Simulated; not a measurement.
## BiSb (model cell, started as layered BN type): a soft mode frozen in

Which phase does BiSb (model cell, started as layered BN type) fall into along its unstable mode, and how much energy does it gain?

Method: DFT PBEsol, scalar-relativistic, plane waves, PAW.

The structure was built from a prototype and need not be the compound's stable phase.

## Step 1: The starting structure

Symmetry: P6_3/mmc, No. 194, hexagonal system. Conventional cell: a = 5.302 Å, b = 5.302 Å, c = 6.387 Å, α = 90.00°, β = 90.00°, γ = 120.00°. Bi has 5 Sb at 3.06 to 3.19 Å nearest. Nearest to Sb lie 5 Bi at 3.06 to 3.19 Å. Farther neighbours are not listed.

## Step 2: The dispersion

The cell comes from relaxations at this level that are not shown. The mesh has a single point along some directions, so zone-edge points there are not solved. Linear response on a 2×2×1 q mesh gives force constants as far as a supercell of that size would.

Input file input.yaml:

```yaml
crystal:
  lattice:
    - [5.3020965773, 0.0, 0.0]
    - [-2.6510482886, 4.5917503293, 0.0]
    - [0.0, 0.0, 6.3871077809]
  atoms:
    - { symbol: Bi, position: [0.3333333333, 0.6666666667, 0.25] }
    - { symbol: Bi, position: [0.6666666667, 0.3333333333, 0.75] }
    - { symbol: Sb, position: [0.6666666667, 0.3333333333, 0.25] }
    - { symbol: Sb, position: [0.3333333333, 0.6666666667, 0.75] }
kpoints:
  mp_grid: { grid: [10, 10, 6] }
hamiltonian:
  xc: pbesol
scf:
  occupations: { method: methfessel_paxton, width: 0.15 }
output:
  eigenvalues: true
phonons:
  method: dfpt
  qmesh: [2, 2, 1]
  temperatures: { t_max: 1000, t_step: 50 }
  qpath:
    path:
      - [[0.0, 0.0, 0.0], [0.5, 0.0, 0.0], [0.33333333, 0.33333333, 0.0], [0.0, 0.0, 0.0], [0.0, 0.0, 0.5], [0.5, 0.0, 0.5], [0.33333333, 0.33333333, 0.5], [0.0, 0.0, 0.5]]
      - [[0.5, 0.0, 0.5], [0.5, 0.0, 0.0]]
      - [[0.33333333, 0.33333333, 0.5], [0.33333333, 0.33333333, 0.0]]
    npoints: 10
```

Started as:

```sh
$ dft run input.yaml --threads 4 --pin off --max-ram 7168MiB --backend cpu --events-out ev --progress --plain --runs-dir out
```

Numbers of over 12 decimals in the logs are rounded to 6 here.

The log of the run:

```text
Engine: dft, x86_64-unknown-linux-gnu
Pseudopotentials: kind: paw
Pseudopotential: Bi, paw, valence charge 15, recommended cutoff 420 eV (normal), Bi.paw
Pseudopotential: Sb, paw, valence charge 15, recommended cutoff 420 eV (normal), Sb.paw
Functional definition: PBEsol
  exchange = pbesol_x
  correlation = pbesol_c
Crystal: 4 atoms, lattice volume = 155.500 Å³
Basis set: ecut = 420 eV, 3039 PW (Γ), exchange–correlation on 72×72×96 points (8 copies of the dense FFT grid, shifted against one another)
Bands: 36, of which v1, the nominal top of the filled ones, is band 30 counted from 1 (29 counted from 0)
Symmetry: 24 space group operations
k-points: 56 of 600
Non-local potential: Bi, projectors of the file, l = 0: 2, l = 1: 2, l = 2: 2, l = 3: 2
Non-local potential: Sb, projectors of the file, l = 0: 2, l = 1: 2, l = 2: 2, l = 3: 2
PAW form: soft (Blöchl's): semilocal exchange-correlation on the pseudo side does not see the compensation charge
PAW frozen core: Bi, regenerated for the run's functional, and the local potential with it (the file was generated under x = pbe(κ = 0.804, μ = 0.219515), c = pbe(β = 0.066725))
PAW frozen core: Sb, regenerated for the run's functional, and the local potential with it (the file was generated under x = pbe(κ = 0.804, μ = 0.219515), c = pbe(β = 0.066725))
PAW one-centre angular grid: Bi, 590 points (default); XC on 64 Gauss nodes
PAW one-centre angular grid: Sb, 590 points (default); XC on 64 Gauss nodes
Initial density: superposition of atomic densities (neutral atoms: chi_scale 0, normalization atom), corrected by the library's trained network
Initial wavefunctions: pseudopotential atomic-orbital guess
Functional: x = pbesol(κ = 0.804, μ = 0.123457), c = pbesol(β = 0.046)
SCF iter   1: F=—  HF=-37299.462852 eV  |F-HF|=—  |Δ(HF+E_count)|=         —  Δρ=2.04e-3  dr2=5.60e-3  ethr=1.77e-3  ⟨swp⟩=6.8  Hψ=8448  notcnv=0
preconditioner: auto → LDOS  [metal: Δε(μ)=0.022 eV  Ē_g=7.786 eV  σ=0.150 eV  W_gap=0.12  n_scr=22 (ndim 8)  ℏωp=13.3 eV  f_vac=0.129  D(μ)=2.32/eV (n_scr^D=8)  β→1.0]
SCF iter   2: F=—  HF=-37299.460494 eV  |F-HF|=—  |Δ(HF+E_count)|=   2.36e-3  S|Δr|=    0.00e0  Δρ=5.99e-4  dr2=7.01e-4  ethr=9.33e-6  ⟨swp⟩=2.0  Hψ=4167  notcnv=0
SCF iter   3: F=—  HF=-37299.460292 eV  |F-HF|=—  |Δ(HF+E_count)|=   2.02e-4  S|Δr|=    0.00e0  Δρ=2.64e-4  dr2=1.01e-4  ethr=1.17e-6  ⟨swp⟩=2.0  Hψ=3661  notcnv=0
SCF iter   4: F=—  HF=-37299.460278 eV  |F-HF|=—  |Δ(HF+E_count)|=   1.31e-5  S|Δr|=    0.00e0  Δρ=7.02e-5  dr2=2.11e-5  ethr=1.68e-7  ⟨swp⟩=2.0  Hψ=3662  notcnv=0
SCF iter   5: F=—  HF=-37299.460280 eV  |F-HF|=—  |Δ(HF+E_count)|=   1.86e-6  S|Δr|=    0.00e0  Δρ=2.39e-5  dr2=1.80e-6  ethr=3.52e-8  ⟨swp⟩=2.0  Hψ=2312  notcnv=0
SCF iter   6: F=—  HF=-37299.460287 eV  |F-HF|=—  |Δ(HF+E_count)|=   7.15e-6  S|Δr|=    0.00e0  Δρ=1.88e-6  dr2=1.38e-8  ethr=3.00e-9  ⟨swp⟩=3.0  Hψ=3943  notcnv=0
SCF iter   7: F=—  HF=-37299.460287 eV  |F-HF|=—  |Δ(HF+E_count)|=   1.16e-8  S|Δr|=    0.00e0  Δρ=6.29e-7  dr2=7.65e-10  ethr=2.31e-11  ⟨swp⟩=3.0  Hψ=3880  notcnv=0
SCF iter   8: F=—  HF=-37299.460287 eV  |F-HF|=—  |Δ(HF+E_count)|=  6.40e-10  S|Δr|=    0.00e0  Δρ=2.76e-7  dr2=1.71e-10  ethr=1.28e-12  ⟨swp⟩=2.0  Hψ=3684  notcnv=0
SCF iter   9: F=—  HF=-37299.460287 eV  |F-HF|=—  |Δ(HF+E_count)|=    0.00e0  S|Δr|=    0.00e0  Δρ=7.33e-8  dr2=1.41e-11  ethr=1.00e-12  ⟨swp⟩=2.1  Hψ=2401  notcnv=0
SCF iter  10: F=-37299.460287 eV  HF=-37299.460287 eV  |F-HF|=0.00e0  |Δ(HF+E_count)|=  7.28e-12  S|Δr|=    0.00e0  Δρ=5.61e-9  dr2=5.60e-14  ethr=1.00e-12  ⟨swp⟩=9.1  Hψ=10548  notcnv=0
SCF 1 converged in 10 iterations: F = -37299.460287 eV  dr2 = 5.60e-14
  greatest PAW one-centre occupation: 0.996 electrons in one spin orbital (limit 2), on the Sb atom at site 3 (counted from 0), in its partial waves of l = 2
phonons: the bands overlap, so this run is a metal and interpolates without the dipole-dipole term. If the crystal is really an insulator or semiconductor, its LO-TO splitting is missing
NSCF: frozen V_eff on 56 k-points
WARN: eigensolver did not converge in 8 slots of this pass, the one above among them; of largest residual over every band (k=21): 1 band(s) unlocked (lowest unlocked band 35, counted from 0; max residual 7.03e-5 eV among the unlocked bands, 7.03e-5 eV over every band); of lowest unlocked band (k=2): band 35
NSCF: frozen V_eff on 124 k-points
DFPT response loops at q = (0, 0, 0) (fractional): preconditioner auto → Kerker (q_TF=auto, 2.328 Å⁻¹) (partly filled bands, converged f_vac=0.137); β = 1.00, the filter's whole step (`scf.mixing.beta` (0.50) is not read by the response loops under this deck's `scf.mixing.preconditioner`; to damp them name `kerker` or `kerker_dos`, under which they read `scf.mixing.beta`, and type it under 1.00, their step now; both keys bind the ground state too); Broyden in place of MSR1
NSCF: frozen V_eff on 248 k-points
DFPT response loops at q = (0, -0.5, 0) (fractional): mixed as the last ones told, above
SCF converged after 10 iterations
Stability not checked: this state was not tested for a lower state beside it, because cold or Methfessel-Paxton smearing, or corrected tetrahedra, fill the levels in a way that the test cannot read (fill_not_monotonic; see scf.lower_state_search)
Free energy (F): -37299.460287 eV
Harris-Foulkes:  -37299.460287 eV  (|F-HF|=0.00e0)
Internal energy: -37299.458796 eV  (E = F + TS)
E sigma→0 (E₀):  -37299.459915 eV
Entropy (-TS):   -0.001491 eV (-0.373 meV/atom)
Fermi energy:    7.716007 eV
--- Per-component energies (eV) ---
  E_band       = -689.857190
  E_kinetic    = 1019.511885
  E_local      = -7338.036951  (includes V_loc(G=0)·N_el)
  E_nonlocal   = 1851.539082
  E_hartree    = 2909.618679
  E_xc         = -574.879323
  E_vxc        = -480.555933  (∫ρ·V_xc dr)
  E_paw        = -30017.504771  (= ΣΔE_a)
  E_vpaw       = -1561.551703  (= ΣTr[D̂ρ^β])
  E_aug_tail   = -0.000923  (compensation charges beyond the density's cutoff)
  E_ewald      = -5150.549693
  E_core_change = 0.843218  (= ΣΔE_core)
  E_smearing   = -0.001491  (= −TS)
  E_closure    = -0.000000  (closes the sum)
  Σ components = -37299.460287   (vs F -37299.460287, Δ=0.00e0)
--- Band table (eV; the first three rows and the last of 56) ---
  k-point 0: bands = [... 26 lower, 4.1830, 5.9702, 5.9938, 5.9938, 7.7522, 7.7522, 9.9060, 9.9060, ... 2 higher]
  k-point 1: bands = [... 26 lower, 4.2734, 5.8203, 5.8203, 6.4931, 7.8474, 7.8474, 9.6582, 9.6582, ... 2 higher]
  k-point 2: bands = [... 26 lower, 4.5348, 5.4059, 5.4059, 7.6121, 7.9660, 8.1274, 8.1274, 9.1232, ... 2 higher]
  k-point 55: bands = [... 26 lower, 7.0438, 7.0438, 7.3164, 7.3164, 7.6395, 7.6395, 8.4120, 8.4120, ... 2 higher]
--- Phonons (Γ-DFPT): 4 representative perturbations + reference (Σ response iterations 12) ---
  ASR residual: 6.311e-5 → 0.000e0 eV/Å²; symmetrization residual: 9.585e-5 eV/Å²
  ASR residual per site (eV/Å²): 6.31e-5 6.31e-5 4.98e-5 4.98e-5
  Γ frequencies (cm⁻¹): -81.07 -16.71 -16.71 0.00 0.00 0.00 40.12 94.63 94.63 100.06 118.58 118.58
--- Phonons (arbitrary-q DFPT): 2 irreducible q on the 2×2×1 mesh ---
  q = [0.0000, 0.0000, 0.0000] (star 1, of the zone-centre solve; hermiticity 5.80e-5, symmetrization 2.05e-10): -81.07 -16.71 -16.71 -0.00 -0.00 0.00 40.12 94.63 94.63 100.06 118.58 118.58
  q = [0.0000, -0.5000, 0.0000] (star 3, 6 solved perturbations on 124 of 600 k-point pairs; hermiticity 1.25e-4, symmetrization 2.19e-5): -12.98 24.47 25.62 35.95 53.46 66.41 72.99 73.74 74.08 97.14 104.07 106.92
  sum rule: each row above includes the acoustic sum rule's correction from the zone centre's row sums; it moved no ω² by more than (0.33 cm⁻¹)²
  mesh force constants: q→R imaginary residual 1.15e-17; ASR residual 6.311e-5 → 0.000e0 eV/Å²; symmetrization residual 1.332e-15 eV/Å²
  interpolated dispersion: 93 rows × 12 modes
  density of states and harmonic sums: on the 14×14×10 q-mesh, interpolated from the force constants of a 2×2×1 supercell (no non-analytic term)
  largest difference from the sums on the solved wave vectors: F 4.56e-1 eV, S 5.78e-4 and C_V 1.23e-4 eV/K
  zero-point energy: 0.044439 eV/cell   skipped modes (ω ≤ 0): 161, of them read as no rigid motion or as one in doubt: 158 (8.265e-1 modes/cell left out, lowest -81.07 cm⁻¹)   left out of the sums: 6.90e-2 of the cell's modes: C_V's classical limit lies that fraction below 3 k_B per atom; for a crystal, a wire or a layer, F and S can be off by more, and a phonons.interpolated_qmesh denser along its periods is the remedy for the sampling
```

Wall time 99 s (4 threads of Intel Xeon 6975P-C (Granite Rapids), shared host); peak memory 2.2 GiB.

Numbers from this step:

```
volume per atom                                               : 38.87 Å³
gap on the k-mesh                                             : 0 eV
sum-rule residual before enforcement                          : 6.31e-5 eV/Å²
point group                                                   : 6/mmm
highest optical mode at the zone centre (no LO-TO term)       : 118.6 cm⁻¹
lowest optical zone-centre mode                               : -81.07 cm⁻¹
lowest mode on the q mesh (acoustic modes at Γ apart)         : -81.07 cm⁻¹
highest frequency at a solved wavevector (no LO-TO term at Γ) : 118.6 cm⁻¹
```

Frequencies (cm⁻¹) solved at each irreducible wavevector; negative means imaginary. Frequencies by wavevector, by row:

```
q in reciprocal lattice units  star  mode 1  mode 2  mode 3  mode 4  mode 10  mode 11  mode 12
                        0 0 0     1   -81.1   -16.7   -16.7       0    100.1    118.6    118.6
                     0 -0.5 0     3     -13    24.5    25.6      36     97.1    104.1    106.9
```

Symmetry leaves 2 wavevectors to solve. The lowest mode among them, the acoustic zeros apart, lies at Γ and is imaginary, 81.1i cm⁻¹, so the energy falls along it.

## Step 3: The mode frozen in, largest atomic shift 0 Å

The mode followed lies at Γ with frequency 16.7i cm⁻¹ and is 2-fold degenerate, one of the unstable modes though not the softest. At small amplitude the distorted cell has space group no. 63 by a symmetry search on the positions. The undistorted cell that holds it gives the zero of energy on the same k mesh.

input.yaml, the sections that differ from step 2:

```yaml
output:
  forces: true
  stress: true
  eigenvalues: true
# crystal, kpoints, hamiltonian, scf: as in step 2
# phonons: removed
```

The log of the run:

```text
[...]
Crystal: 4 atoms, lattice volume = 155.500 Å³
Basis set: ecut = 420 eV, 3039 PW (Γ), exchange–correlation on 72×72×90 points (8 copies of the dense FFT grid, shifted against one another)
Bands: 36, of which v1, the nominal top of the filled ones, is band 30 counted from 1 (29 counted from 0)
Symmetry: 24 space group operations
[...]
k-points: 56 of 600
[...]
k-point 0: bands = [... 26 lower, 4.1830, 5.9701, 5.9938, 5.9938, 7.7522, 7.7522, 9.9060, 9.9060, ... 2 higher]
  k-point 1: bands = [... 26 lower, 4.2733, 5.8202, 5.8202, 6.4930, 7.8474, 7.8474, 9.6581, 9.6581, ... 2 higher]
  k-point 2: bands = [... 26 lower, 4.5347, 5.4058, 5.4058, 7.6120, 7.9659, 8.1274, 8.1274, 9.1231, ... 2 higher]
  k-point 55: bands = [... 26 lower, 7.0438, 7.0438, 7.3163, 7.3163, 7.6395, 7.6395, 8.4119, 8.4119, ... 2 higher]
[key lines of the parts left out:]
SCF converged after 6 iterations
Free energy (F): -37299.460287 eV
Fermi energy:    7.715947 eV
P = ⅓ Tr σ = 0.0013 GPa (0.013 kbar)
```

The job ended after 2.4 s (4 threads; peak memory 0.67 GiB).

Numbers from this step:

| Property | Result |
| --- | --- |
| pressure | 0.001336 GPa |
| energy from the undistorted cell | 0 meV/atom |

The run ends at a pressure of 0.00 GPa.

## Step 4: The mode frozen in, largest atomic shift 0.14 Å

The atoms are moved along the unstable eigenvector, the largest shift by 0.14 Å, with the cell fixed.

input.yaml, the sections that differ from step 3:

```yaml
crystal:
  lattice:
    - [5.3020965773, 0.0, 0.0]
    - [-2.6510482886, 4.5917503293, 0.0]
    - [0.0, 0.0, 6.3871077809]
  atoms:
    - { symbol: Bi, position: [0.3480581812, 0.6961163625, 0.25] }
    - { symbol: Bi, position: [0.6519418188, 0.3038836375, 0.75] }
    - { symbol: Sb, position: [0.681911398, 0.3638227959, 0.25] }
    - { symbol: Sb, position: [0.318088602, 0.6361772041, 0.75] }
# kpoints, hamiltonian, scf, output: as in step 3
```

The log of the run:

```text
[...]
Crystal: 4 atoms, lattice volume = 155.500 Å³
Basis set: ecut = 420 eV, 3039 PW (Γ), exchange–correlation on 72×72×90 points (8 copies of the dense FFT grid, shifted against one another)
Bands: 36, of which v1, the nominal top of the filled ones, is band 30 counted from 1 (29 counted from 0)
Symmetry: 8 space group operations
[...]
k-points: 124 of 600
[...]
k-point 0: bands = [... 26 lower, 4.2449, 5.9475, 5.9590, 6.0484, 7.7790, 7.8167, 9.7609, 9.9103, ... 2 higher]
  k-point 1: bands = [... 26 lower, 4.3027, 5.7796, 5.7924, 6.5758, 7.8700, 7.8968, 9.4427, 9.6643, ... 2 higher]
  k-point 2: bands = [... 26 lower, 4.5401, 5.3732, 5.3910, 7.6068, 7.9960, 8.1434, 8.1503, 9.1043, ... 2 higher]
  k-point 123: bands = [... 26 lower, 6.4873, 6.4873, 6.9503, 6.9503, 7.9424, 7.9424, 8.7648, 8.7648, ... 2 higher]
[key lines of the parts left out:]
SCF converged after 6 iterations
Free energy (F): -37299.464028 eV
Fermi energy:    7.733530 eV
P = ⅓ Tr σ = -0.0935 GPa (-0.935 kbar)
```

Run time: 5.1 s. Hardware: 4 threads; peak memory 0.87 GiB; 19 s of CPU time.

Numbers from this step:

```yaml
pressure: -0.09348 GPa
energy_from_the_undistorted_cell: -1.092 meV/atom
```

The energy, extrapolated to zero smearing, is -1.09 meV/atom against the undistorted cell.

The run ends at a pressure of -0.09 GPa, with forces up to 0.0066 eV/Å.

## Step 5: Energy along the mode, all amplitudes (two of the runs are shown above)

An imaginary frequency means negative curvature, so the energy should fall and then rise again as anharmonic terms take over.

Numbers from this step:

- depth at the lowest point sampled: 1.092 meV/atom
- largest atomic shift at that point: 0.14 Å

The energy from the parent by largest shift of an atom, one sign:

```
largest shift of an atom, one sign (Å)  energy from the parent (meV/atom)
                                 0.000                                  0
                                 0.040                             -0.147
                                 0.080                             -0.516
                                 0.140                              -1.09
                                 0.220                              -1.07
                                 0.320                               2.49
                                 0.450                               19.9
```

Displacement at unit largest shift by atom:

```
atom  x (Å)  y (Å)  z (Å)  size
 Bi1   0.00   0.97   0.00  0.97
 Bi2   0.00  -0.97   0.00  0.97
 Sb3   0.00   1.00   0.00  1.00
 Sb4   0.00  -1.00   0.00  1.00
```

The lowest of the steps tried is at 0.14 Å, 1.09 meV/atom below the parent; the bottom of the well need not coincide with a step.

(Part 1 of 3 ends here.)

[Logs are printed without paths, hosts, clocks, repeated set-up lines and the standing remarks that a program may print on its own settings, such as how far it seeks lower states.]

[Hosts, paths, dates, database ids (printed as entryN), source tags and the programs' standing remarks are cut or masked in the printed files.]
